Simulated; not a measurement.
Equation of state of beryllium, diamond

These are results of an electronic-structure code, DFT, r2SCAN, plane waves (500 eV) with PAW, scalar-relativistic, not measurements. (PAW data from PBE, frozen cores regenerated.)

The cell is scaled uniformly from the relaxed one, with fractional coordinates and shape fixed. Energies are extrapolated to zero smearing, pressures are those at the given smearing. Magnetic state: spin not included.

```json
{"V (Å³/atom)": "13.196", "E − E₀ (meV/atom)": "34.2", "P (GPa)": "6.74"}
{"V (Å³/atom)": "13.796", "E − E₀ (meV/atom)": "14.2", "P (GPa)": "4.09"}
{"V (Å³/atom)": "14.396", "E − E₀ (meV/atom)": "3.3", "P (GPa)": "1.86"}
{"V (Å³/atom)": "14.996", "E − E₀ (meV/atom)": "0.0", "P (GPa)": "0.00"}
{"V (Å³/atom)": "15.596", "E − E₀ (meV/atom)": "3.1", "P (GPa)": "-1.56"}
{"V (Å³/atom)": "16.196", "E − E₀ (meV/atom)": "11.5", "P (GPa)": "-2.88"}
{"V (Å³/atom)": "16.795", "E − E₀ (meV/atom)": "24.5", "P (GPa)": "-3.99"}
```

**Question.** Fit a third-order Birch-Murnaghan equation.

**Answer.** V₀ = 14.99 Å³/atom, B₀ = 43 GPa, B₀′ = 3.3.

Timing: 7 timed runs behind this (r2SCAN equation of state; inputs of 2 atoms) needed 4.4 to 5.1 s of wall time each (median 4.7 s), on one thread of Intel Xeon Platinum 8259CL (Skylake/Cascade Lake). The hosts were shared, and the program was a development build.
